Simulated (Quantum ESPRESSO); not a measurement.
# How the form of the Hubbard term moves the magnetism of CoO

Aim: see how far moments and order energies of CoO move with the form of the Hubbard term, and what each rung costs.

Calculated with Quantum ESPRESSO 7.5; PBE with U = 3.5 eV on Co d (atomic projectors); plane waves with GBRV 1.5 PBE potentials, no spin-orbit coupling (settings of the first rung).

## Step 1: Starting point

Symmetry: I4/mmm, No. 139, tetragonal system. Conventional cell: a = 3.016 Å, b = 3.016 Å, c = 4.214 Å, α = 90.00°, β = 90.00°, γ = 90.00°. Nearest to Co lie 6 O at 2.11 to 2.13 Å. Nearest to O lie 6 Co at 2.11 to 2.13 Å. Farther neighbours and most contacts between anions are not listed.

The cell comes from the Crystallography Open Database.

## Step 2: Rung 1, start ferro +

File pw.in:

```
&CONTROL
  calculation = 'scf'
  prefix = 'pwscf'
  outdir = './tmp'
  pseudo_dir = './pseudo'
  disk_io = 'nowf'
/
&SYSTEM
  ibrav = 0
  celldm(1) = 8
  nat = 2
  ntyp = 2
  ecutwfc = 40
  ecutrho = 280
  nbnd = 20
  occupations = 'smearing'
  smearing = 'fd'
  degauss = 0.00734986
  nspin = 2
  starting_magnetization(1) = 0.1765
  starting_magnetization(2) = 0
/
&ELECTRONS
  conv_thr = 4d-09
  electron_maxstep = 150
  mixing_beta = 0.3
/
ATOMIC_SPECIES
Co     58.9332 co_pbe_v1.2.uspp.F.UPF
O      15.9990 o_pbe_v1.2.uspp.F.UPF
CELL_PARAMETERS alat
  -0.3562133744920    0.3562133744920    0.4977650903806
   0.3562133744920   -0.3562133744920    0.4977650903806
   0.3562133744920    0.3562133744920   -0.4977650903806
ATOMIC_POSITIONS crystal
Co      0.0000000000    0.0000000000    0.0000000000
O       0.5000000000    0.5000000000    0.0000000000
K_POINTS automatic
10 10 10 0 0 0
HUBBARD {atomic}
U Co-3d 3.5000
```

Started as:

```bash
$ OMP_NUM_THREADS=1 mpirun -n 2 pw.x -nk 2 -in pw.in > pw.out
```

Log:

```text
Program PWSCF v.7.5 starts

     Message from routine setup:
     using ibrav=0 with symmetry is DISCOURAGED, use correct ibrav instead

     K-points division:     npool     =       2
     Subspace diagonalization in iterative solution of the eigenvalue problem:

     bravais-lattice index     =            0
     lattice parameter (alat)  =       8.0000  a.u.
     unit-cell volume          =     129.3525 (a.u.)^3
     number of atoms/cell      =            2
     number of atomic types    =            2
     number of electrons       =        23.00
     number of Kohn-Sham states=           20
     kinetic-energy cutoff     =      40.0000  Ry
     charge density cutoff     =     280.0000  Ry
     scf convergence threshold =      4.0E-09
     mixing beta               =       0.3000
     number of iterations used =            8  plain     mixing
     Exchange-correlation= SLA  PW   PBE  PBE
                           (   1   4   3   4   0   0   0)
     Hubbard projectors: atomic
     Hubbard parameters of DFT+U (Dudarev formulation) in eV:
     U(Co-3d) =  3.5000

     Internal variables: lda_plus_u =T, lda_plus_u_kind = 0

     Internal variables: orbital_resolved =F, hub_pot_fix =F, apply_U = F

     celldm(1)=   8.000000  celldm(2)=   0.000000  celldm(3)=   0.000000
     celldm(4)=   0.000000  celldm(5)=   0.000000  celldm(6)=   0.000000

     crystal axes: (cart. coord. in units of alat)
               a(1) = (  -0.356213   0.356213   0.497765 )
               a(2) = (   0.356213  -0.356213   0.497765 )
               a(3) = (   0.356213   0.356213  -0.497765 )

     reciprocal axes: (cart. coord. in units 2 pi/alat)
               b(1) = ( -0.000000  1.403653  1.004490 )
               b(2) = (  1.403653 -0.000000  1.004490 )
               b(3) = (  1.403653  1.403653  0.000000 )

     PseudoPot. # 1 for Co read from file:
     co_pbe_v1.2.uspp.F.UPF
     Pseudo is Ultrasoft + core correction, Zval = 17.0

     PseudoPot. # 2 for O  read from file:
     o_pbe_v1.2.uspp.F.UPF
     Pseudo is Ultrasoft + core correction, Zval =  6.0

     atomic species   valence    mass     pseudopotential
     Co               17.00    58.93320     Co( 1.00)
     O                 6.00    15.99900     O ( 1.00)

     Starting magnetic structure
     atomic species   magnetization
     Co              0.176
     O               0.000

     16 Sym. Ops., with inversion, found

   Cartesian axes

     site n.     atom                  positions (alat units)
         1        Co     tau(   1) = (   0.0000000   0.0000000   0.0000000  )
         2        O      tau(   2) = (   0.0000000   0.0000000   0.4977651  )

     number of k points=   102  Fermi-Dirac smearing, width (Ry)=  0.0073

     Number of k-points >= 100: set verbosity='high' to print them.

     Dense  grid:    10193 G-vectors     FFT dimensions: (  32,  32,  32)

     Smooth grid:     4429 G-vectors     FFT dimensions: (  24,  24,  24)

     Check: negative core charge=   -0.000038
     Generating pointlists ...
     new r_m :   0.2053 (alat units)  1.6426 (a.u.) for type    1
     new r_m :   0.2053 (alat units)  1.6426 (a.u.) for type    2

     Initial potential from superposition of free atoms

     starting charge      22.0000, renormalised to      23.0000

     STARTING HUBBARD OCCUPATIONS:

     =================== HUBBARD OCCUPATIONS ===================
     ------------------------ ATOM    1 ------------------------
     Tr[ns(  1)] (up, down, total) =   5.00000  2.00000  7.00000
     Atomic magnetic moment for atom   1 =   3.00000
     [... lines left out ...]
     Number of occupied Hubbard levels =    7.0000

     Atomic wfc used for Hubbard projectors are NOT orthogonalized

     Starting wfcs are   17 randomized atomic wfcs +    3 random wfcs

     Self-consistent Calculation

     iteration #  1     ecut=    40.00 Ry     beta= 0.30
     Davidson diagonalization with overlap
     ethr =  1.00E-02,  avg # of iterations =  5.1

     =================== HUBBARD OCCUPATIONS ===================
     ------------------------ ATOM    1 ------------------------
     Tr[ns(  1)] (up, down, total) =   4.71205  1.13308  5.84513
     Atomic magnetic moment for atom   1 =   3.57897
     [... lines left out ...]
     Number of occupied Hubbard levels =    5.8451

     total energy              =    -328.78114426 Ry
     estimated scf accuracy    <       6.06367137 Ry

     total magnetization       =     3.65 Bohr mag/cell
     absolute magnetization    =     3.73 Bohr mag/cell

     iteration #  2     ecut=    40.00 Ry     beta= 0.30
     Davidson diagonalization with overlap
     ethr =  1.00E-02,  avg # of iterations =  2.0

     total energy              =    -329.72305638 Ry
     estimated scf accuracy    <       5.40556983 Ry

     total magnetization       =     0.89 Bohr mag/cell
     absolute magnetization    =     0.94 Bohr mag/cell

     [... further iterations left out ...]

     iteration # 17     ecut=    40.00 Ry     beta= 0.30
     Davidson diagonalization with overlap
     ethr =  4.64E-09,  avg # of iterations =  1.0

     total energy              =    -330.59563963 Ry
     estimated scf accuracy    <          4.7E-09 Ry

     total magnetization       =     2.77 Bohr mag/cell
     absolute magnetization    =     2.79 Bohr mag/cell

     iteration # 18     ecut=    40.00 Ry     beta= 0.30
     Davidson diagonalization with overlap
     ethr =  2.05E-11,  avg # of iterations =  2.0

     Magnetic moment per site  (integrated on atomic sphere of radius R)
     atom   1 (R=0.205)  charge= 14.5695  magn=  2.4587
     atom   2 (R=0.205)  charge=  5.7275  magn=  0.1949

     End of self-consistent calculation

     =================== HUBBARD OCCUPATIONS ===================
     ------------------------ ATOM    1 ------------------------
     Tr[ns(  1)] (up, down, total) =   4.96715  2.57910  7.54624
     Atomic magnetic moment for atom   1 =   2.38805
     [... lines left out ...]
     Number of occupied Hubbard levels =    7.5462

     Number of k-points >= 100: set verbosity='high' to print the bands.

     the Fermi energy is    13.3251 ev

!    total energy              =    -330.59563963 Ry
     estimated scf accuracy    <          2.4E-10 Ry
     smearing contrib. (-TS)   =      -0.00888309 Ry
     internal energy E=F+TS    =    -330.58675654 Ry

     The total energy is F=E-TS. E is the sum of the following terms:
     one-electron contribution =    -181.88966980 Ry
     hartree contribution      =     104.51953266 Ry
     xc contribution           =     -40.04023161 Ry
     ewald contribution        =    -213.29243594 Ry
     Hubbard energy            =       0.11604814 Ry

     total magnetization       =     2.77 Bohr mag/cell
     absolute magnetization    =     2.79 Bohr mag/cell

     convergence has been achieved in  18 iterations

=------------------------------------------------------------------------------=
   JOB DONE.
=------------------------------------------------------------------------------=
```

Run time: 26 s. Hardware: 2 MPI ranks of Arm Neoverse V2, shared host; peak memory 0.18 GiB.

Spin moment in the atom's sphere by atom:

```
atom  spin moment in the atom's sphere (μB)
 Co1                                   2.46
  O2                                   0.19
```

This step gave:

```yaml
magnetization: 2.768 μB
final_state: ferromagnetic
```

## Step 3: Rung 1, start antiferro q=(1/2,1/2,1/2) +-

The wavevector q is in fractions of the reciprocal vectors of the crystal's primitive cell, as the cells of these inputs are built from it; moments change sign between cells as cos(2π q·R).

File pw.in:

```
&CONTROL
  calculation = 'scf'
  prefix = 'pwscf'
  outdir = './tmp'
  pseudo_dir = './pseudo'
  disk_io = 'nowf'
/
&SYSTEM
  ibrav = 0
  celldm(1) = 8
  nat = 4
  ntyp = 3
  ecutwfc = 40
  ecutrho = 280
  nbnd = 32
  occupations = 'smearing'
  smearing = 'fd'
  degauss = 0.00734986
  nspin = 2
  starting_magnetization(1) = 0.1765
  starting_magnetization(2) = -0.1765
  starting_magnetization(3) = 0
/
&ELECTRONS
  conv_thr = 8d-09
  electron_maxstep = 150
  mixing_beta = 0.3
/
ATOMIC_SPECIES
Co1    58.9332 co_pbe_v1.2.uspp.F.UPF
Co2    58.9332 co_pbe_v1.2.uspp.F.UPF
O      15.9990 o_pbe_v1.2.uspp.F.UPF
CELL_PARAMETERS alat
  -0.7124267489839    0.7124267489839    0.9955301807613
   0.0000000000000    0.0000000000000    0.9955301807613
   0.0000000000000    0.7124267489839    0.0000000000000
ATOMIC_POSITIONS crystal
Co1     0.0000000000    0.0000000000    0.0000000000
Co2     0.5000000000    0.0000000000    0.0000000000
O       0.0000000000    0.5000000000    0.0000000000
O       0.5000000000    0.5000000000    0.0000000000
K_POINTS automatic
5 10 10 0 0 0
HUBBARD {atomic}
U Co1-3d 3.5000
U Co2-3d 3.5000
```

Log:

```text
     [... lines left out ...]
Program PWSCF v.7.5 starts
     [... lines left out ...]
     number of atoms/cell      =            4
     [... lines left out ...]
     number of electrons       =        46.00
     number of Kohn-Sham states=           32
     kinetic-energy cutoff     =      40.0000  Ry
     charge density cutoff     =     280.0000  Ry
     scf convergence threshold =      8.0E-09
     [... lines left out ...]
     16 Sym. Ops., with inversion, found
     [... lines left out ...]
     number of k points=    63  Fermi-Dirac smearing, width (Ry)=  0.0073
     [... lines left out ...]
     iteration # 35     ecut=    40.00 Ry     beta= 0.30
     [... lines left out ...]
     Magnetic moment per site  (integrated on atomic sphere of radius R)
     atom   1 (R=0.205)  charge= 14.6193  magn=  2.0324
     atom   2 (R=0.205)  charge= 14.6192  magn= -2.0346
     atom   3 (R=0.205)  charge=  5.6884  magn=  0.0089
     atom   4 (R=0.205)  charge=  5.6884  magn= -0.0098
     [... lines left out ...]
     Tr[ns(  1)] (up, down, total) =   4.84429  2.81909  7.66338
     [... lines left out ...]
     Tr[ns(  2)] (up, down, total) =   2.81784  4.84503  7.66287
     [... lines left out ...]
     the Fermi energy is    13.1502 ev
!    total energy              =    -661.19045796 Ry
     estimated scf accuracy    <          5.5E-09 Ry
     smearing contrib. (-TS)   =      -0.01565260 Ry
     [... lines left out ...]
     total magnetization       =    -0.00 Bohr mag/cell
     absolute magnetization    =     4.49 Bohr mag/cell
     convergence has been achieved in  35 iterations
```

Elapsed: 2.2 min, on 2 MPI ranks; peak memory 0.29 GiB.

Spin moment in the atom's sphere by atom:

```
atom  spin moment in the atom's sphere (μB)
 Co1                                   2.03
 Co2                                  -2.03
  O3                                   0.01
  O4                                  -0.01
```

Numbers from this step:

| Property | Result |
| --- | --- |
| magnetization | 0 μB |
| final state | antiferromagnetic |

## Step 4: Rung 2, start ferro +

File pw.in:

```
&CONTROL
  calculation = 'scf'
  prefix = 'pwscf'
  outdir = './tmp'
  pseudo_dir = './pseudo'
  disk_io = 'nowf'
/
&SYSTEM
  ibrav = 0
  celldm(1) = 8
  nat = 2
  ntyp = 2
  ecutwfc = 40
  ecutrho = 280
  nbnd = 20
  occupations = 'smearing'
  smearing = 'fd'
  degauss = 0.00734986
  nspin = 2
  starting_magnetization(1) = 0.1765
  starting_magnetization(2) = 0
/
&ELECTRONS
  conv_thr = 4d-09
  electron_maxstep = 150
  mixing_beta = 0.3
/
ATOMIC_SPECIES
Co     58.9332 co_pbe_v1.2.uspp.F.UPF
O      15.9990 o_pbe_v1.2.uspp.F.UPF
CELL_PARAMETERS alat
  -0.3562133744920    0.3562133744920    0.4977650903806
   0.3562133744920   -0.3562133744920    0.4977650903806
   0.3562133744920    0.3562133744920   -0.4977650903806
ATOMIC_POSITIONS crystal
Co      0.0000000000    0.0000000000    0.0000000000
O       0.5000000000    0.5000000000    0.0000000000
K_POINTS automatic
10 10 10 0 0 0
HUBBARD {norm-atomic}
U Co-3d 3.5000
```

Log:

```text
     [... lines left out ...]
Program PWSCF v.7.5 starts
     [... lines left out ...]
     number of atoms/cell      =            2
     [... lines left out ...]
     number of electrons       =        23.00
     number of Kohn-Sham states=           20
     kinetic-energy cutoff     =      40.0000  Ry
     charge density cutoff     =     280.0000  Ry
     scf convergence threshold =      4.0E-09
     [... lines left out ...]
     16 Sym. Ops., with inversion, found
     [... lines left out ...]
     number of k points=   102  Fermi-Dirac smearing, width (Ry)=  0.0073
     [... lines left out ...]
     iteration # 18     ecut=    40.00 Ry     beta= 0.30
     [... lines left out ...]
     Magnetic moment per site  (integrated on atomic sphere of radius R)
     atom   1 (R=0.205)  charge= 14.5687  magn=  2.4661
     atom   2 (R=0.205)  charge=  5.7281  magn=  0.2013
     [... lines left out ...]
     Tr[ns(  1)] (up, down, total) =   4.95798  2.56280  7.52078
     [... lines left out ...]
     the Fermi energy is    13.3345 ev
!    total energy              =    -330.59357846 Ry
     estimated scf accuracy    <          2.7E-11 Ry
     smearing contrib. (-TS)   =      -0.00890692 Ry
     [... lines left out ...]
     total magnetization       =     2.78 Bohr mag/cell
     absolute magnetization    =     2.80 Bohr mag/cell
     convergence has been achieved in  18 iterations
```

The job ended after 26 s (2 MPI ranks; peak memory 0.18 GiB; 51 s of CPU time).

Numbers from this step:

```
magnetization  : 2.782 μB
final state    : ferromagnetic
largest moment : 2.466 μB
```

## Step 5: Rung 2, start antiferro q=(1/2,1/2,1/2) +-

File pw.in:

```
&CONTROL
  calculation = 'scf'
  prefix = 'pwscf'
  outdir = './tmp'
  pseudo_dir = './pseudo'
  disk_io = 'nowf'
/
&SYSTEM
  ibrav = 0
  celldm(1) = 8
  nat = 4
  ntyp = 3
  ecutwfc = 40
  ecutrho = 280
  nbnd = 32
  occupations = 'smearing'
  smearing = 'fd'
  degauss = 0.00734986
  nspin = 2
  starting_magnetization(1) = 0.1765
  starting_magnetization(2) = -0.1765
  starting_magnetization(3) = 0
/
&ELECTRONS
  conv_thr = 8d-09
  electron_maxstep = 150
  mixing_beta = 0.3
/
ATOMIC_SPECIES
Co1    58.9332 co_pbe_v1.2.uspp.F.UPF
Co2    58.9332 co_pbe_v1.2.uspp.F.UPF
O      15.9990 o_pbe_v1.2.uspp.F.UPF
CELL_PARAMETERS alat
  -0.7124267489839    0.7124267489839    0.9955301807613
   0.0000000000000    0.0000000000000    0.9955301807613
   0.0000000000000    0.7124267489839    0.0000000000000
ATOMIC_POSITIONS crystal
Co1     0.0000000000    0.0000000000    0.0000000000
Co2     0.5000000000    0.0000000000    0.0000000000
O       0.0000000000    0.5000000000    0.0000000000
O       0.5000000000    0.5000000000    0.0000000000
K_POINTS automatic
5 10 10 0 0 0
HUBBARD {norm-atomic}
U Co1-3d 3.5000
U Co2-3d 3.5000
```

Log:

```text
     [... lines left out ...]
Program PWSCF v.7.5 starts
     [... lines left out ...]
     number of atoms/cell      =            4
     [... lines left out ...]
     number of electrons       =        46.00
     number of Kohn-Sham states=           32
     kinetic-energy cutoff     =      40.0000  Ry
     charge density cutoff     =     280.0000  Ry
     scf convergence threshold =      8.0E-09
     [... lines left out ...]
     16 Sym. Ops., with inversion, found
     [... lines left out ...]
     number of k points=    63  Fermi-Dirac smearing, width (Ry)=  0.0073
     [... lines left out ...]
     iteration # 44     ecut=    40.00 Ry     beta= 0.30
     [... lines left out ...]
     Magnetic moment per site  (integrated on atomic sphere of radius R)
     atom   1 (R=0.205)  charge= 14.6190  magn=  2.0358
     atom   2 (R=0.205)  charge= 14.6187  magn= -2.0386
     atom   3 (R=0.205)  charge=  5.6887  magn=  0.0051
     atom   4 (R=0.205)  charge=  5.6886  magn= -0.0062
     [... lines left out ...]
     Tr[ns(  1)] (up, down, total) =   4.83399  2.80805  7.64203
     [... lines left out ...]
     Tr[ns(  2)] (up, down, total) =   2.80642  4.83491  7.64134
     [... lines left out ...]
     the Fermi energy is    13.1556 ev
!    total energy              =    -661.18632802 Ry
     estimated scf accuracy    <          1.7E-09 Ry
     smearing contrib. (-TS)   =      -0.01589013 Ry
     [... lines left out ...]
     total magnetization       =    -0.00 Bohr mag/cell
     absolute magnetization    =     4.50 Bohr mag/cell
     convergence has been achieved in  44 iterations
```

Elapsed: 2.7 min, on 2 MPI ranks; peak memory 0.29 GiB; 5.5 min of CPU time.

This step gave:

```
magnetization  : 0 μB
final state    : antiferromagnetic
largest moment : 2.039 μB
```

## Step 6: Rung 3, start ferro +

File pw.in:

```
&CONTROL
  calculation = 'scf'
  prefix = 'pwscf'
  outdir = './tmp'
  pseudo_dir = './pseudo'
  disk_io = 'nowf'
/
&SYSTEM
  ibrav = 0
  celldm(1) = 8
  nat = 2
  ntyp = 2
  ecutwfc = 40
  ecutrho = 280
  nbnd = 20
  occupations = 'smearing'
  smearing = 'fd'
  degauss = 0.00734986
  nspin = 2
  starting_magnetization(1) = 0.1765
  starting_magnetization(2) = 0
/
&ELECTRONS
  conv_thr = 4d-09
  electron_maxstep = 150
  mixing_beta = 0.3
/
ATOMIC_SPECIES
Co     58.9332 co_pbe_v1.2.uspp.F.UPF
O      15.9990 o_pbe_v1.2.uspp.F.UPF
CELL_PARAMETERS alat
  -0.3562133744920    0.3562133744920    0.4977650903806
   0.3562133744920   -0.3562133744920    0.4977650903806
   0.3562133744920    0.3562133744920   -0.4977650903806
ATOMIC_POSITIONS crystal
Co      0.0000000000    0.0000000000    0.0000000000
O       0.5000000000    0.5000000000    0.0000000000
K_POINTS automatic
10 10 10 0 0 0
HUBBARD {ortho-atomic}
U Co-3d 3.5000
```

Log:

```text
     [... lines left out ...]
Program PWSCF v.7.5 starts
     [... lines left out ...]
     number of atoms/cell      =            2
     [... lines left out ...]
     number of electrons       =        23.00
     number of Kohn-Sham states=           20
     kinetic-energy cutoff     =      40.0000  Ry
     charge density cutoff     =     280.0000  Ry
     scf convergence threshold =      4.0E-09
     [... lines left out ...]
     16 Sym. Ops., with inversion, found
     [... lines left out ...]
     number of k points=   102  Fermi-Dirac smearing, width (Ry)=  0.0073
     [... lines left out ...]
     iteration # 17     ecut=    40.00 Ry     beta= 0.30
     [... lines left out ...]
     Magnetic moment per site  (integrated on atomic sphere of radius R)
     atom   1 (R=0.205)  charge= 14.5540  magn=  2.5763
     atom   2 (R=0.205)  charge=  5.7415  magn=  0.2588
     [... lines left out ...]
     Tr[ns(  1)] (up, down, total) =   4.96732  2.32519  7.29252
     [... lines left out ...]
     the Fermi energy is    13.3923 ev
!    total energy              =    -330.59797093 Ry
     estimated scf accuracy    <          6.0E-10 Ry
     smearing contrib. (-TS)   =      -0.00836642 Ry
     [... lines left out ...]
     total magnetization       =     2.95 Bohr mag/cell
     absolute magnetization    =     2.97 Bohr mag/cell
     convergence has been achieved in  17 iterations
```

Run time: 24 s. Hardware: 2 MPI ranks; peak memory 0.18 GiB.

Numbers from this step:

```yaml
magnetization: 2.948 μB
final_state: ferromagnetic
largest_moment: 2.576 μB
```

(Continued in part 2 of 3.)

[Logs and program files are shortened in this print: banners, set-up blocks, solver, clock and traceback lines can be left out without a mark of their own.]

[Logs are printed without paths, hosts, clocks, repeated set-up lines and the standing remarks that a program may print on its own settings, such as how far it seeks lower states.]

[Hosts, paths, dates, database ids (printed as entryN), source tags and the programs' standing remarks are cut or masked in the printed files.]

[Where a cell is said to come from a database of computed structures, the database is the Materials Project.]
